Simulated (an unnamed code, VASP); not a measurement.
Two plane-wave programs on Si2C

File INCAR:

```
PREC = Accurate
ENCUT = 600
EDIFF = 1E-6
ISMEAR = 0
SIGMA = 0.1
LREAL = False
LASPH = True
NELM = 100
ALGO = Normal
ISIF = 3
LWAVE = False
LCHARG = False
GGA = PE
IBRION = 2
NSW = 90
EDIFFG = -0.04
```

KPOINTS

```
regular mesh
0
Gamma
  4 4 4
```

POSCAR

```
Si2C
1.0
    4.5365899537      0.0000000000      0.0000000000
    0.0000000000      4.5365899537      0.0000000000
    0.0000000000      0.0000000000      4.5133446567
Si C
4 2
Direct
    0.5000000000      0.0000000000      0.2500000000
    0.0000000000      0.5000000000      0.2500000000
    0.5000000000      0.0000000000      0.7500000000
    0.0000000000      0.5000000000      0.7500000000
    0.5000000000      0.5000000000      0.2465843730
    0.5000000000      0.5000000000      0.7534156270
```

Input for the unnamed code:

```yaml
crystal:
  lattice:
    - [4.5365899537, 0.0, 0.0]
    - [0.0, 4.5365899537, 0.0]
    - [0.0, 0.0, 4.5133446567]
  atoms:
    - { symbol: Si, position: [0.5, 0.0, 0.25] }
    - { symbol: Si, position: [0.0, 0.5, 0.25] }
    - { symbol: Si, position: [0.5, 0.0, 0.75] }
    - { symbol: Si, position: [0.0, 0.5, 0.75] }
    - { symbol: C, position: [0.5, 0.5, 0.246584373] }
    - { symbol: C, position: [0.5, 0.5, 0.753415627] }
basis:
  ecutwfc: 420
kpoints:
  mp_grid: { grid: [4, 4, 4] }
hamiltonian:
  xc: pbe
scf:
  occupations: { method: gaussian, width: 0.1 }
  lower_state_search: "off"
output:
  forces: true
  stress: true
  eigenvalues: true
relax:
  adjacent_minimum: "off"
  f_tol: 0.04
  max_steps: 70
  cell: { stress_tol: 0.4 }
```

Alike in both runs: task relaxation of cell and atoms; functional PBE; k mesh 4 × 4 × 4; occupations gaussian, width 0.1 eV; no spin polarisation.

|  | VASP | unnamed code |
| --- | --- | --- |
| version | VASP 6.6.1 | unnamed code |
| potentials or method | VASP PAW PBE potentials, release 64 (Si, C) | scalar-relativistic, plane waves, PAW |
| plane-wave cutoff (eV) | 600 | 420 |
| valence electrons in the cell | 24 | 24 |

The unnamed code gave:

```
gap on the k mesh at the Fermi level, each at its own relaxed structure (eV) : none
relaxed volume (Å³/atom)                                                     : 12.55
relaxed cell length with the largest relative difference (Å)                 : 3.950
energy change over the relaxation (meV/atom)                                 : -667
```

Question: What did VASP give for the same quantities?

Answer: gap on the k mesh at the Fermi level, each at its own relaxed structure (eV): none; relaxed volume (Å³/atom): 12.54; relaxed cell length with the largest relative difference (Å): 3.947; energy change over the relaxation (meV/atom): -666.

A gap of «none» marks a metal or a gap that the smearing closes.

Caveats: the volume moved by over 15 % (VASP).

Time and hardware:

|  | unnamed code | VASP |
| --- | --- | --- |
| wall time | 23 s | not given |
| run on | 1 thread | 1 core |
| processor | Intel Xeon 6975P-C (Granite Rapids) | Intel Xeon 6975P-C (Granite Rapids) |
| launch command | `dft run input.yaml --threads 1 --pin off --max-ram 2560MiB --backend cpu --events-out ev --progress --plain --runs-dir out` | `mpirun -np 1 vasp_std > vasp.out` |

Each run was timed once on a shared host, so it is rough. The unnamed code's time covers its whole relaxation, of 11 steps. The unnamed code was a development build. These times show the scale of the cost.
